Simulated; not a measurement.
Computed with an electronic-structure code, DFT PBE, scalar-relativistic, plane waves, PAW. Cutoff 420 eV, Γ-centred meshes of about 0.25 Å⁻¹ or finer for metals and 0.3 Å⁻¹ for insulators (2π included), Gaussian smearing. Collinear spin where magnetic atoms keep a moment.

Temperature and zero-point effects are left out.

Two relaxed structures of Cs3Sc2:

A. (ferromagnetic moments up to 1.2 μB)

```
CELL_PARAMETERS angstrom
5.24711 0.00000 0.00000
-2.62355 4.54413 0.00000
0.00000 0.00000 31.79778
ATOMIC_POSITIONS crystal
Cs 0.33333 0.66667 0.59221
Cs 0.66667 0.33333 0.40779
Cs 0.33333 0.66667 0.88841
Cs 0.66667 0.33333 0.11159
Cs 0.33333 0.66667 0.26049
Cs 0.66667 0.33333 0.73951
Sc 0.33333 0.66667 0.01428
Sc 0.66667 0.33333 0.98572
Sc 0.00000 0.00000 0.50000
Sc 0.00000 0.00000 0.00000
```

B. (no moments)

```
CELL_PARAMETERS angstrom
4.30804 0.00000 0.00000
0.00000 4.30804 0.00000
0.00000 0.00000 16.73762
ATOMIC_POSITIONS crystal
Cs 0.50000 0.50000 0.50000
Cs 0.00000 0.00000 0.78105
Cs 0.00000 0.00000 0.21895
Sc 0.50000 0.50000 0.00000
Sc 0.00000 0.00000 0.00000
```

Problem. Which form is favoured at zero pressure, and by what margin per atom?

Solution. B is lower, by 9 meV/atom. A has space group P-3m1 (No. 164), 75.8 Å³/atom and no gap on its mesh; B has space group P4/mmm (No. 123), 62.1 Å³/atom and no gap. Counting all near atoms (those within 1.25 times the shortest distance at each site; a plus sign parts nearer from farther groups; a slash parts the counts of unlike sites), A has Cs 7/3+6/12, Sc 6/6+6 and B has Cs 4/1+4, Sc 4/4+2. Their magnetic states differ too. The denser one is the lower, and pressure would at first widen the difference. Even the lower one lies +0.53 eV/atom against the reference forms of the elements (uncorrected), so neither is stable at this level. In A, around Cs on its first site lie 3 Sc at 4.22 Å, 6 Cs at 5.25 Å and 3 Cs at 5.58 Å; Cs on its second site is surrounded by 1 Sc at 4.00 Å, 3 Sc at 4.33 Å, 3 Sc at 4.67 Å, 6 Cs at 5.25 Å and 3 Cs at 5.62 Å; around Sc on a site of symmetry 3m lie 6 Sc at 3.06–3.16 Å, 1 Cs at 4.00 Å and 3 Cs at 4.33 Å; 3 more sites not described. In B, around Cs on a site of symmetry 4/mmm lie 4 Cs at 4.31 Å; Cs on a site of symmetry 4mm is surrounded by 1 Sc at 3.66 Å, 4 Cs at 4.31 Å and 4 Sc at 4.77 Å; around Sc on its first site lie 4 Sc at 3.05 Å, 4 Sc at 4.31 Å and 8 Cs at 4.77 Å; 1 more site not described. Both come from trial cells of a structure search.

The k mesh leaves some 4 meV/atom of noise in the energy of each metallic cell. The magnetic state reached may not be the lowest. Trial moments fell under 0.15 μB along the way in P4/mmm; another start might hold them. B has imaginary phonons (to 61i cm⁻¹ on its k mesh, which matters in a metal), so it may be a saddle point. Other cells relaxed within their symmetry can be saddle points. Some structure types and database cells were kept out of the candidates from the start, so a known form may be missing.

Wall time of the runs, where recorded: PBE single point (5 atoms), 8.6 s on one thread; PBE cell relaxation (2 runs, 5 to 10 atoms), 2.2 to 4.3 min each on one thread; PBE phonon run, 4.2 min on 3 threads. They ran on AMD EPYC 9R45 (Zen 5). Launch command of the longest: `dft run input.yaml --threads 1 --pin off --max-ram 2560MiB --backend cpu --events-out ev --progress --plain --runs-dir out`. The times give a sense of scale, and aren't a controlled comparison. The hosts were shared, and the program was a development build.
